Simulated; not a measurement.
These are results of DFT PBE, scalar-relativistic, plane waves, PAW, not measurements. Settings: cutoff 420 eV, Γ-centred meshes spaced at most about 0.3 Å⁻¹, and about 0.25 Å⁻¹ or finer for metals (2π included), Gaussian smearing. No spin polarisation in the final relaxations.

Temperature and zero-point effects are left out. All come from trial cells, and lower structures may exist.

Task: Order these relaxed structures of SnGe2 by energy, lowest first, with the energy over the lowest of them.
A.

```cif
data_structure
_symmetry_space_group_name_H-M 'P4/mmm'
_symmetry_Int_Tables_number 123
_cell_length_a 3.8430
_cell_length_b 3.8430
_cell_length_c 4.9259
_cell_angle_alpha 90.000
_cell_angle_beta 90.000
_cell_angle_gamma 90.000
_cell_volume 72.75
loop_
_atom_site_label
_atom_site_type_symbol
_atom_site_symmetry_multiplicity
_atom_site_Wyckoff_symbol
_atom_site_fract_x
_atom_site_fract_y
_atom_site_fract_z
_atom_site_occupancy
Sn1 Sn 1 c 0.50000 0.50000 0.00000 1
Ge1 Ge 2 e 0.00000 0.50000 0.50000 1
```

B.

```cif
data_structure
_symmetry_space_group_name_H-M 'I4/mmm'
_symmetry_Int_Tables_number 139
_cell_length_a 5.1993
_cell_length_b 5.1993
_cell_length_c 5.7137
_cell_angle_alpha 90.000
_cell_angle_beta 90.000
_cell_angle_gamma 90.000
_cell_volume 154.46
loop_
_atom_site_label
_atom_site_type_symbol
_atom_site_symmetry_multiplicity
_atom_site_Wyckoff_symbol
_atom_site_fract_x
_atom_site_fract_y
_atom_site_fract_z
_atom_site_occupancy
Sn1 Sn 2 a 0.00000 0.00000 0.00000 1
Ge1 Ge 4 d 0.00000 0.50000 0.25000 1
```

C.

```cif
data_structure
_symmetry_space_group_name_H-M 'Fd-3m:1'
_symmetry_Int_Tables_number 227
_cell_length_a 8.1252
_cell_length_b 8.1252
_cell_length_c 8.1252
_cell_angle_alpha 90.000
_cell_angle_beta 90.000
_cell_angle_gamma 90.000
_cell_volume 536.42
loop_
_atom_site_label
_atom_site_type_symbol
_atom_site_symmetry_multiplicity
_atom_site_Wyckoff_symbol
_atom_site_fract_x
_atom_site_fract_y
_atom_site_fract_z
_atom_site_occupancy
Sn1 Sn 8 b 0.00000 0.00000 0.50000 1
Ge1 Ge 16 c 0.12500 0.12500 0.12500 1
```

D.

```cif
data_structure
_symmetry_space_group_name_H-M 'F-43m'
_symmetry_Int_Tables_number 216
_cell_length_a 6.7268
_cell_length_b 6.7268
_cell_length_c 6.7268
_cell_angle_alpha 90.000
_cell_angle_beta 90.000
_cell_angle_gamma 90.000
_cell_volume 304.39
loop_
_atom_site_label
_atom_site_type_symbol
_atom_site_symmetry_multiplicity
_atom_site_Wyckoff_symbol
_atom_site_fract_x
_atom_site_fract_y
_atom_site_fract_z
_atom_site_occupancy
Sn1 Sn 4 a 0.00000 0.00000 0.00000 1
Ge1 Ge 4 d 0.25000 0.25000 0.75000 1
Ge2 Ge 4 b 0.50000 0.00000 0.00000 1
```

Result: A (0 meV/atom), C (16 meV/atom), D (37 meV/atom), B (88 meV/atom). Forms: A P4/mmm; C cubic Laves (C15) type, Fd-3m; D F-43m; B I4/mmm. Counting Ge atoms around Sn (those within 1.25 times the shortest such distance or 1.15 times the sum of covalent radii, 1.27 where that leaves under three; a plus sign parts nearer from farther groups; the shortest distance is added where it exceeds 1.18 times the sum of covalent radii): A has Sn 8 from 3.1 Å; C has Sn 12 from 3.4 Å; D has Sn 4+6; B has Sn 8. Even the lowest lies +0.25 eV/atom against the elements.

Cells relaxed within their symmetry can be saddle points. Some structure types and database cells were kept out of the candidates from the start, so a known form may be missing.

Cost: 4 of the runs behind this (PBE cell relaxation; inputs of 3 to 6 atoms) took 77 s to 6.8 min of wall time each, on one thread of Intel Xeon at 2.5 GHz (Skylake/Cascade Lake). Launch command: `dft run input.yaml --threads 1 --pin off --max-ram 2560MiB --backend cpu --events-out ev --progress --plain --runs-dir out`. The hosts were shared, so the times are rough. The program was a development build.
